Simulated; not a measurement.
Relaxed sheet of CdF2 (a trial structure of the 1T type), cell area A = 10.810 Å²:

```
Cd F
1.0
     3.53303    0.00000    0.00000
    -1.76652    3.05970    0.00000
     0.00000    0.00000   32.00000
Cd F
1 2
Direct
  0.00000 0.00000 0.50000
  0.33333 0.66667 0.53141
  0.66667 0.33333 0.46859
```

These are results of DFT PBE+D3(BJ), scalar-relativistic, plane waves, PAW, not measurements. Settings: cutoff 420 eV, Γ-centred mesh 9×9×1 on the computed 3-atom cell, Gaussian smearing of 0.02 eV; no spin polarisation. The sheet is isolated along c (Coulomb cut-off).

Under strain along x with y held, atoms relaxed, stress positive in compression; ΔE is the free energy at this smearing, of which the stress is the derivative:

```
strain (%)  σxx (N/m)  σyy (N/m)  ΔE (meV/cell) thickness (Å)
        -2      0.895      0.332           6.09          2.057
        +2     -0.826     -0.292           5.49          1.966
```

(1) Which in-plane elastic constants follow from the stresses?

(2) Do the energies agree?

(3) The unstrained thickness between the outer atoms is 2.010 Å. How does it respond?

(4) The gap on the k mesh is 3.883 eV at −2 %, 3.883 eV unstrained and 3.847 eV at +2 %. What is its slope?

Results:

(1) Central differences over Δε = 0.04 give C11 = 43.0 N/m from the stress along the strain and C12 = 15.6 N/m from the stress across it. The sheet is hexagonal, so C22 = C11: Poisson's ratio is C12/C11 = 0.36, Young's modulus (C11² − C12²)/C11 = 37 N/m and the shear modulus (C11 − C12)/2 = 13.7 N/m.

(2) The second difference [ΔE(−ε) + ΔE(+ε)]/(A·ε²) = (6.09 + 5.49) meV/(10.810 Å² × 0.0004) × 16.02 N/m per eV/Å² = 42.9 N/m should equal C11 = 43.0 N/m; they differ by 0.3 %, so the two routes agree. The stress in compression and in tension differ in size because of the third-order constants.

(3) d ln t/dε = (1.966 − 2.057)/(2.010 × 0.04) = -1.13: the sheet thins as it is stretched, as its bonds turn towards the plane.

(4) On the stretched side -18 meV a percent, on the compressed side 0 meV a percent.

Wall times with 3 atoms in the input, where recorded: PBE+D3(BJ) cell relaxation, 13 s; PBE+D3(BJ) relaxation (3 runs), 36 to 44 s each. They ran on one thread (processor not recorded). The times give a sense of scale, and aren't a controlled comparison. The program was a development build.
